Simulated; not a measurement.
**Σ5 (210) boundary in bcc Mo with Cr (substitutional): structure and resistance**

How much does the Σ5 (210) boundary in bcc Mo with Cr (substitutional) reflect electrons?

Method: plane-wave DFT, PBE, PAW files; relaxation of a bicrystal slab with its lowest layers held; PAW set soft_1, in the first sound run; inputs show where later runs differ.

### 1. Set-up

The cell holds 27 atoms: 26 Mo and 1 Cr. Its edges and angles: a = 7.037 Å, b = 3.147 Å, c = 30.000 Å, α = 90.0°, β = 90.0°, γ = 90.0°. It derives from Mo. built on the (2 1 0) plane; 2 overlapping atoms removed and the grains opened by 0 Å. Vacuum lies along c.

### 2. Relaxing the bicrystal

The boundary is built by mirroring the lower grain in the boundary plane and removing any atoms that overlap; then the Cr is put in at the boundary. A thin bicrystal slab is relaxed first, with the lowest layers held and the upper grain free to shift and open.

Input file input.yaml:

```yaml
crystal:
  lattice:
    - [7.0369059252, 0.0, 0.0]
    - [0.0, 3.147, 0.0]
    - [0.0, 0.0, 29.9996459975]
  atoms:
    - { symbol: Mo, position: [0.3999999999, 0.0, 0.1666686334] }
    - { symbol: Mo, position: [0.6999999999, 0.5, 0.1901252632] }
    - { symbol: Mo, position: [0.9999999999, 0.0, 0.2135818931] }
    - { symbol: Mo, position: [0.2999999999, 0.5, 0.237038523] }
    - { symbol: Mo, position: [0.6, 0.0, 0.2604951529] }
    - { symbol: Mo, position: [0.9, 0.5, 0.2839517827] }
    - { symbol: Mo, position: [0.2, 0.0, 0.3074084126] }
    - { symbol: Mo, position: [0.5, 0.5, 0.3308650425] }
    - { symbol: Mo, position: [0.8, 0.0, 0.3543216724] }
    - { symbol: Mo, position: [0.1, 0.5, 0.3777783022] }
    - { symbol: Mo, position: [0.4, 0.0, 0.4012349321] }
    - { symbol: Mo, position: [0.7, 0.5, 0.424691562] }
    - { symbol: Cr, position: [0.0, 0.0, 0.4481481919] }
    - { symbol: Mo, position: [0.4, 0.0, 0.4950614516] }
    - { symbol: Mo, position: [0.1, 0.5, 0.5185180815] }
    - { symbol: Mo, position: [0.8, 0.0, 0.5419747113] }
    - { symbol: Mo, position: [0.5, 0.5, 0.5654313412] }
    - { symbol: Mo, position: [0.2, 0.0, 0.5888879711] }
    - { symbol: Mo, position: [0.9, 0.5, 0.612344601] }
    - { symbol: Mo, position: [0.6, 0.0, 0.6358012308] }
    - { symbol: Mo, position: [0.2999999999, 0.5, 0.6592578607] }
    - { symbol: Mo, position: [0.9999999999, 0.0, 0.6827144906] }
    - { symbol: Mo, position: [0.6999999999, 0.5, 0.7061711205] }
    - { symbol: Mo, position: [0.3999999999, 0.0, 0.7296277503] }
    - { symbol: Mo, position: [0.0999999999, 0.5, 0.7530843802] }
    - { symbol: Mo, position: [0.7999999999, 0.0, 0.7765410101] }
    - { symbol: Mo, position: [0.4999999999, 0.5, 0.79999764] }
kpoints:
  mp_grid: { grid: [4, 7, 1] }
hamiltonian:
  xc: pbe
  pseudopotentials: { kind: paw, paw: { folder: soft_1 } }
scf:
  occupations: { method: fermi_dirac, width: 0.1 }
relax:
  f_tol: 0.03
  max_steps: 80
  constraints: [{ sites: [0, 1, 2, 3, 4] }]
```

Started as:

```console
$ dft run input.yaml --threads 4 --pin off --max-ram 15360MiB --backend cpu --events-out ev --progress --plain --runs-dir out
```

Numbers of over 12 decimals in the logs are rounded to 6 here.

The program printed:

```text
Engine: dft, x86_64-unknown-linux-gnu
Pseudopotentials: kind: paw
Pseudopotential: Mo, paw, valence charge 14, recommended cutoff 420 eV (normal), soft_1/Mo.paw
Pseudopotential: Cr, paw, valence charge 14, recommended cutoff 420 eV (normal), soft_1/Cr.paw
Functional definition: PBE
  parameter kappa = 0.804
  parameter beta = 0.066725
  exchange = pbe_x(kappa = kappa, mu = beta*pi^2/3)
  correlation = pbe_c(beta = beta)
Crystal: 27 atoms, lattice volume = 664.346 Å³
Basis set: ecut = 420 eV, 13009 PW (Γ), exchange–correlation on 96×48×432 points (8 copies of the dense FFT grid, shifted against one another)
Bands: 227, of which v1, the nominal top of the filled ones, is band 189 counted from 1 (188 counted from 0)
Symmetry: 2 space group operations
Space group: Pm (ITA 6), of the structure as read, at distance tolerance 8.7e-5 Å
k-points: 12 of 28 (time reversal used)
Non-local potential: Mo, projectors of the file, l = 0: 3, l = 1: 2, l = 2: 2, l = 3: 1
Non-local potential: Cr, projectors of the file, l = 0: 3, l = 1: 2, l = 2: 3, l = 3: 1
PAW form: soft (Blöchl's): semilocal exchange-correlation on the pseudo side does not see the compensation charge
PAW one-centre angular grid: Mo, 590 points (default); XC on 64 Gauss nodes
PAW one-centre angular grid: Cr, 590 points (default); XC on 64 Gauss nodes
Initial density: superposition of atomic densities (neutral atoms: chi_scale 0, normalization atom)
Initial wavefunctions: pseudopotential atomic-orbital guess
Functional: x = pbe(κ = 0.804, μ = 0.219515), c = pbe(β = 0.066725)
SCF iter   1: F=—  HF=-132245.642515 eV  |F-HF|=—  |Δ(HF+E_count)|=         —  Δρ=1.05e-1  dr2=2.40e2  ethr=3.10e-3  ⟨swp⟩=7.9  Hψ=11730  notcnv=0
preconditioner: auto → LDOS  [metal: Δε(μ)=0.008 eV  Ē_g=4.313 eV  σ=0.100 eV  W_gap=0.02  n_scr=176 (ndim 8)  ℏωp=18.3 eV  f_vac=0.289  D(μ)=24.12/eV (n_scr^D=186)  β→1.0]
SCF iter   2: F=—  HF=-132237.796290 eV  |F-HF|=—  |Δ(HF+E_count)|=    7.85e0  Δρ=1.53e-1  dr2=2.54e2  ethr=3.10e-3  ⟨swp⟩=4.1  Hψ=8095  notcnv=0
SCF iter   3: F=—  HF=-132224.272244 eV  |F-HF|=—  |Δ(HF+E_count)|=    1.35e1  Δρ=5.69e-2  dr2=3.36e1  ethr=3.10e-3  ⟨swp⟩=5.8  Hψ=7270  notcnv=0
SCF iter   4: F=—  HF=-132222.659603 eV  |F-HF|=—  |Δ(HF+E_count)|=    1.61e0  Δρ=2.47e-2  dr2=6.51e0  ethr=3.10e-3  ⟨swp⟩=2.9  Hψ=6114  notcnv=0
SCF iter   5: F=—  HF=-132222.361568 eV  |F-HF|=—  |Δ(HF+E_count)|=   2.98e-1  Δρ=7.70e-3  dr2=1.19e0  ethr=1.72e-3  ⟨swp⟩=6.8  Hψ=6962  notcnv=0  defer=1
SCF iter   6: F=—  HF=-132222.364241 eV  |F-HF|=—  |Δ(HF+E_count)|=   2.67e-3  Δρ=9.13e-3  dr2=1.19e0  ethr=3.15e-4  ⟨swp⟩=2.4  Hψ=3382  notcnv=0
SCF iter   7: F=—  HF=-132222.339775 eV  |F-HF|=—  |Δ(HF+E_count)|=   2.45e-2  Δρ=6.91e-4  dr2=1.02e-2  ethr=3.14e-4  ⟨swp⟩=2.5  Hψ=3336  notcnv=0
SCF iter   8: F=—  HF=-132222.338159 eV  |F-HF|=—  |Δ(HF+E_count)|=   1.62e-3  Δρ=4.20e-4  dr2=4.78e-3  ethr=2.69e-6  ⟨swp⟩=2.0  Hψ=4086  notcnv=0
SCF iter   9: F=—  HF=-132222.338235 eV  |F-HF|=—  |Δ(HF+E_count)|=   7.60e-5  Δρ=3.61e-4  dr2=2.04e-3  ethr=1.26e-6  ⟨swp⟩=1.1  Hψ=2725  notcnv=0
SCF iter  10: F=—  HF=-132222.338206 eV  |F-HF|=—  |Δ(HF+E_count)|=   2.93e-5  Δρ=7.96e-5  dr2=1.15e-4  ethr=5.40e-7  ⟨swp⟩=2.0  Hψ=3162  notcnv=0
SCF iter  11: F=-132222.338202 eV  HF=-132222.338203 eV  |F-HF|=2.74e-7  |Δ(HF+E_count)|=   3.09e-6  Δρ=1.31e-5  dr2=1.66e-6  ethr=5.95e-9  ⟨swp⟩=3.2  Hψ=9314  notcnv=0
SCF 1 converged in 11 iterations: F = -132222.338202 eV  dr2 = 1.66e-6
  greatest PAW one-centre occupation: 1.000 electrons in one spin orbital (limit 2), on the Cr atom at site 12 (counted from 0), in its partial waves of l = 0
relax step   1: F+E_penalty+E_count = -132222.33820244 eV  Δ(F+E_penalty+E_count) = +0.000e0 eV  max|allowed force component| = 1.780e0 eV/Å  Δτ_max = 0.0000 Å  (11 SCF iters, dr2 threshold 2.25e-5 eV, accepted)
Initial density: handed on by an earlier stage of this run
Initial wavefunctions: those handed on with the density
iter 1 solved again at ethr=1.84e-3 eV; its pass at ethr=3.10e-3 eV (dr2=6.97e0 eV) is discarded
SCF iter   1: F=—  HF=-132223.423270 eV  |F-HF|=—  |Δ(HF+E_count)|=         —  Δρ=1.74e-2  dr2=7.33e0  ethr=1.84e-3  ⟨swp⟩=1.7  Hψ=9188  notcnv=0
preconditioner: auto → LDOS  [metal: Δε(μ)=0.008 eV  Ē_g=3.755 eV  σ=0.100 eV  W_gap=0.02  n_scr=176 (ndim 8)  ℏωp=18.3 eV  f_vac=0.294  D(μ)=23.94/eV (n_scr^D=186)  β→1.0]
SCF iter   2: F=—  HF=-132223.231274 eV  |F-HF|=—  |Δ(HF+E_count)|=   1.92e-1  Δρ=5.87e-3  dr2=7.68e-1  ethr=1.84e-3  ⟨swp⟩=3.7  Hψ=4000  notcnv=0
SCF iter   3: F=—  HF=-132223.187644 eV  |F-HF|=—  |Δ(HF+E_count)|=   4.36e-2  Δρ=3.37e-3  dr2=1.95e-1  ethr=2.03e-4  ⟨swp⟩=2.6  Hψ=4701  notcnv=0
SCF iter   4: F=—  HF=-132223.164408 eV  |F-HF|=—  |Δ(HF+E_count)|=   2.32e-2  Δρ=5.69e-4  dr2=4.49e-3  ethr=5.15e-5  ⟨swp⟩=2.2  Hψ=4091  notcnv=0
SCF iter   5: F=—  HF=-132223.164526 eV  |F-HF|=—  |Δ(HF+E_count)|=   1.19e-4  Δρ=1.74e-4  dr2=5.67e-4  ethr=1.19e-6  ⟨swp⟩=3.1  Hψ=5184  notcnv=0
SCF iter   6: F=-132223.164549 eV  HF=-132223.164572 eV  |F-HF|=2.30e-5  |Δ(HF+E_count)|=   4.52e-5  Δρ=7.24e-5  dr2=6.22e-5  ethr=2.65e-8  ⟨swp⟩=3.4  Hψ=10741  notcnv=0
SCF 2 converged in 6 iterations: F = -132223.164549 eV  dr2 = 6.22e-5
relax step   2: F+E_penalty+E_count = -132223.16454867 eV  Δ(F+E_penalty+E_count) = -8.263e-1 eV  max|allowed force component| = 9.021e-1 eV/Å  Δτ_max = 0.1990 Å  (6 SCF iters, dr2 threshold 1.00e-4 eV, accepted)
SCF iter   1: F=—  HF=-132224.131951 eV  |F-HF|=—  |Δ(HF+E_count)|=         —  Δρ=2.40e-2  dr2=2.95e1  ethr=3.10e-3  ⟨swp⟩=5.8  Hψ=6762  notcnv=0
preconditioner: auto → LDOS  [metal: Δε(μ)=0.024 eV  Ē_g=3.782 eV  σ=0.100 eV  W_gap=0.06  n_scr=176 (ndim 8)  ℏωp=18.3 eV  f_vac=0.299  D(μ)=23.85/eV (n_scr^D=186)  β→1.0]
SCF iter   2: F=—  HF=-132223.708051 eV  |F-HF|=—  |Δ(HF+E_count)|=   4.24e-1  Δρ=7.17e-3  dr2=6.84e-1  ethr=3.10e-3  ⟨swp⟩=2.0  Hψ=3423  notcnv=0
SCF iter   3: F=—  HF=-132223.661303 eV  |F-HF|=—  |Δ(HF+E_count)|=   4.67e-2  Δρ=5.76e-3  dr2=3.46e-1  ethr=1.81e-4  ⟨swp⟩=3.2  Hψ=5162  notcnv=0
SCF iter   4: F=—  HF=-132223.609038 eV  |F-HF|=—  |Δ(HF+E_count)|=   5.23e-2  Δρ=1.40e-3  dr2=2.22e-2  ethr=9.14e-5  ⟨swp⟩=2.0  Hψ=4978  notcnv=0
SCF iter   5: F=—  HF=-132223.607864 eV  |F-HF|=—  |Δ(HF+E_count)|=   1.17e-3  Δρ=2.10e-4  dr2=4.03e-4  ethr=5.88e-6  ⟨swp⟩=2.7  Hψ=4032  notcnv=0
SCF iter   6: F=—  HF=-132223.607900 eV  |F-HF|=—  |Δ(HF+E_count)|=   3.62e-5  Δρ=1.00e-4  dr2=1.20e-4  ethr=1.07e-7  ⟨swp⟩=2.9  Hψ=4634  notcnv=0
SCF iter   7: F=-132223.607892 eV  HF=-132223.607901 eV  |F-HF|=8.91e-6  |Δ(HF+E_count)|=   9.72e-7  Δρ=3.25e-5  dr2=1.46e-5  ethr=1.35e-8  ⟨swp⟩=3.0  Hψ=10043  notcnv=0
SCF 3 converged in 7 iterations: F = -132223.607892 eV  dr2 = 1.46e-5
relax step   3: F+E_penalty+E_count = -132223.60789237 eV  Δ(F+E_penalty+E_count) = -4.433e-1 eV  max|allowed force component| = 4.117e-1 eV/Å  Δτ_max = 0.1947 Å  (7 SCF iters, dr2 threshold 5.09e-5 eV, accepted)
[...]
relax step   4: F+E_penalty+E_count = -132223.86756667 eV  Δ(F+E_penalty+E_count) = -2.597e-1 eV  max|allowed force component| = 1.833e-1 eV/Å  Δτ_max = 0.1914 Å  (7 SCF iters, dr2 threshold 3.53e-5 eV, accepted)
[...]
relax step   5: F+E_penalty+E_count = -132223.99777301 eV  Δ(F+E_penalty+E_count) = -1.302e-1 eV  max|allowed force component| = 1.285e-1 eV/Å  Δτ_max = 0.1923 Å  (8 SCF iters, dr2 threshold 6.66e-6 eV, accepted)
[...]
relax step   6: F+E_penalty+E_count = -132224.01759102 eV  Δ(F+E_penalty+E_count) = -1.982e-2 eV  max|allowed force component| = 9.784e-2 eV/Å  Δτ_max = 0.1028 Å  (8 SCF iters, dr2 threshold 3.27e-6 eV, accepted)
[...]
relax step   7: F+E_penalty+E_count = -132224.02030904 eV  Δ(F+E_penalty+E_count) = -2.718e-3 eV  max|allowed force component| = 2.989e-2 eV/Å  Δτ_max = 0.0127 Å  (5 SCF iters, dr2 threshold 4.71e-6 eV, accepted)
iter 1 solved again at ethr=6.37e-10 eV; its pass at ethr=3.10e-3 eV (dr2=2.41e-6 eV) is discarded
SCF iter   1: F=—  HF=-132224.020263 eV  |F-HF|=—  |Δ(HF+E_count)|=         —  Δρ=1.47e-5  dr2=2.41e-6  ethr=6.37e-10  ⟨swp⟩=2.5  Hψ=6594  notcnv=0
preconditioner: auto → LDOS  [metal: Δε(μ)=0.018 eV  Ē_g=3.871 eV  σ=0.100 eV  W_gap=0.04  n_scr=176 (ndim 8)  ℏωp=18.3 eV  f_vac=0.314  D(μ)=23.52/eV (n_scr^D=186)  β→1.0]
SCF iter   2: F=—  HF=-132224.020311 eV  |F-HF|=—  |Δ(HF+E_count)|=   4.80e-5  Δρ=1.40e-5  dr2=2.88e-6  ethr=6.37e-10  ⟨swp⟩=2.1  Hψ=5008  notcnv=0
SCF iter   3: F=—  HF=-132224.020311 eV  |F-HF|=—  |Δ(HF+E_count)|=   2.38e-7  Δρ=4.80e-6  dr2=3.10e-7  ethr=6.37e-10  ⟨swp⟩=2.1  Hψ=3921  notcnv=0
SCF iter   4: F=-132224.020311 eV  HF=-132224.020311 eV  |F-HF|=2.14e-8  |Δ(HF+E_count)|=   2.63e-8  Δρ=1.52e-6  dr2=2.90e-8  ethr=2.65e-11  ⟨swp⟩=3.0  Hψ=10358  notcnv=0
SCF 8 converged in 4 iterations: F = -132224.020311 eV  dr2 = 2.90e-8
relax step   8: F+E_penalty+E_count = -132224.02031072 eV  Δ(F+E_penalty+E_count) = -1.683e-6 eV  max|allowed force component| = 2.990e-2 eV/Å  Δτ_max = 0.0000 Å  (4 SCF iters, accepted)
SCF converged after 4 iterations
Free energy (F): -132224.020311 eV
Harris-Foulkes:  -132224.020311 eV  (|F-HF|=2.14e-8)
Internal energy: -132223.238866 eV  (E = F + TS)
E sigma→0 (E₀):  -132223.629588 eV
Entropy (-TS):   -0.781445 eV (-28.942 meV/atom)
Fermi energy:    11.717071 eV
--- Per-component energies (eV) ---
  E_band       = -5023.216762
  E_kinetic    = 11263.561347
  E_local      = -402401.096193  (includes V_loc(G=0)·N_el)
  E_nonlocal   = 3909.024377
  E_hartree    = 196238.854039
  E_xc         = -4684.938530
  E_vxc        = -5842.377144  (∫ρ·V_xc dr)
  E_paw        = -84730.011533  (= ΣΔE_a)
  E_vpaw       = -4430.012706  (= ΣTr[D̂ρ^β])
  E_aug_tail   = 0.002095  (compensation charges beyond the density's cutoff)
  E_ewald      = 148181.365532
  E_smearing   = -0.781445  (= −TS)
  E_closure    = -0.000000  (closes the sum)
  Σ components = -132224.020311   (vs F -132224.020311, Δ=0.00e0)
--- Forces (eV/Å), atoms counted from 1 ---
  atom   1  Mo     0.70818291     0.00000000     1.67984304
  atom   2  Mo    -0.82306399     0.00000000     0.27803016
  atom   3  Mo    -0.08221855     0.00000000    -0.33968530
  atom   4  Mo     0.08673273     0.00000000    -1.03113744
  atom   5  Mo     0.10366639     0.00000000    -0.61656959
  atom   6  Mo     0.00710998     0.00000000    -0.00180936
  atom   7  Mo    -0.00863555     0.00000000    -0.01358784
  atom   8  Mo     0.00458305     0.00000000     0.00153139
  atom   9  Mo    -0.00540882     0.00000000     0.00630316
  atom  10  Mo    -0.00554741     0.00000000     0.02210545
  atom  11  Mo    -0.01244676     0.00000000    -0.01203667
  atom  12  Mo     0.00885787     0.00000000     0.02990384
  atom  13  Cr     0.00424986     0.00000000     0.00389685
  atom  14  Mo    -0.00320325     0.00000000    -0.02577878
  atom  15  Mo     0.00742944     0.00000000    -0.00288533
  atom  16  Mo    -0.01186536     0.00000000     0.01020023
  atom  17  Mo     0.00832262     0.00000000     0.00539298
  atom  18  Mo    -0.00106478     0.00000000    -0.00207130
  atom  19  Mo     0.00194762     0.00000000     0.00002072
  atom  20  Mo     0.00989197     0.00000000     0.00634565
  atom  21  Mo     0.00164251     0.00000000    -0.00934580
  atom  22  Mo     0.00504974     0.00000000    -0.00852402
  atom  23  Mo     0.00062806     0.00000000     0.01871059
  atom  24  Mo    -0.00386778     0.00000000    -0.00169657
  atom  25  Mo     0.01859249     0.00000000    -0.00335241
  atom  26  Mo    -0.02332442     0.00000000    -0.00102697
  atom  27  Mo     0.00366938     0.00000000     0.00739725
  max |Σ_I F_I| component: 1.74e-4 eV/Å
--- Relaxed structure (8 steps of the walk, 8 accepted, 0 SCFs on fresh bases) ---
  F+E_penalty+E_count = -132224.02031072 eV   max|allowed force component| = 2.990e-2 eV/Å
  atoms:
    - { symbol: Mo, position: [0.3999999999, 0.0, 0.166669] }
    - { symbol: Mo, position: [0.700000, 0.500000, 0.190125] }
    - { symbol: Mo, position: [1.000000, 0.0, 0.213582] }
    - { symbol: Mo, position: [0.300000, 0.500000, 0.237039] }
    - { symbol: Mo, position: [0.6, 0.0, 0.260495] }
    - { symbol: Mo, position: [0.900937, 0.500000, 0.283116] }
    - { symbol: Mo, position: [0.197703, 0.0, 0.307272] }
    - { symbol: Mo, position: [0.502612, 0.500000, 0.331303] }
    - { symbol: Mo, position: [0.794861, 0.0, 0.355427] }
    - { symbol: Mo, position: [0.095770, 0.500000, 0.376959] }
    - { symbol: Mo, position: [0.403719, 0.0, 0.398477] }
    - { symbol: Mo, position: [0.712414, 0.500000, 0.435432] }
    - { symbol: Cr, position: [0.00585579, 0.0, 0.437877] }
    - { symbol: Mo, position: [0.398854, 0.0, 0.479880] }
    - { symbol: Mo, position: [0.088306, 0.500000, 0.498816] }
    - { symbol: Mo, position: [0.788874, 0.0, 0.520228] }
    - { symbol: Mo, position: [0.494605, 0.500000, 0.545507] }
    - { symbol: Mo, position: [0.186108, 0.0, 0.570232] }
    - { symbol: Mo, position: [0.892076, 0.500000, 0.592234] }
    - { symbol: Mo, position: [0.591653, 0.0, 0.616127] }
    - { symbol: Mo, position: [0.293932, 0.500000, 0.639720] }
    - { symbol: Mo, position: [0.992785, 0.0, 0.664633] }
    - { symbol: Mo, position: [0.694059, 0.500000, 0.686063] }
    - { symbol: Mo, position: [0.390072, 0.0, 0.712020] }
    - { symbol: Mo, position: [0.084037, 0.500000, 0.733603] }
    - { symbol: Mo, position: [0.785811, 0.0, 0.756581] }
    - { symbol: Mo, position: [0.506137, 0.500000, 0.774662] }
```

The job ended after 4.9 min (4 threads of Intel Xeon Platinum 8488C (Sapphire Rapids), shared host; peak memory 3.5 GiB; 18 min of CPU time).

This run has no spin polarisation, although Cr can carry a moment.

The steps of the relaxation:

| step | energy less that of the first step (eV) | largest force component (eV/Å) |
| --- | --- | --- |
| 1 | 0.0000 | 1.7803 |
| 2 | -0.8263 | 0.9021 |
| 3 | -1.2697 | 0.4117 |
| 4 | -1.5294 | 0.1833 |
| 5 | -1.6596 | 0.1285 |
| 6 | -1.6794 | 0.0978 |
| 7 | -1.6821 | 0.0299 |
| 8 | -1.6821 | 0.0299 |

The run keeps the 2 symmetry operations that it works with, so distortions that break them were not tested.

The atoms that moved most (Å):

```
atom      dx     dy      dz  length
Mo27   0.043  0.000  -0.760   0.761
Mo16  -0.078  0.000  -0.652   0.657
Mo26  -0.100  0.000  -0.599   0.607
Mo19  -0.056  0.000  -0.603   0.606
Mo23  -0.042  0.000  -0.603   0.605
Mo17  -0.038  0.000  -0.598   0.599
Mo15  -0.082  0.000  -0.591   0.597
Mo25  -0.112  0.000  -0.584   0.595
```

This step gave:

| Item | Value |
| --- | --- |
| free energy | -132224.0203 eV |
| energy at zero smearing | -132223.6296 eV |
| Fermi energy | 11.72 eV |

The largest force component on a free atom ends at 0.030 eV/Å, under the tolerance of 0.03, after 8 steps.

(Part 1 of 2 ends here.)

[Logs are printed without paths, hosts, clocks, repeated set-up lines and the standing remarks that a program may print on its own settings, such as how far it seeks lower states.]

[Hosts, paths, dates, database ids (printed as entryN), source tags and the programs' standing remarks are cut or masked in the printed files.]
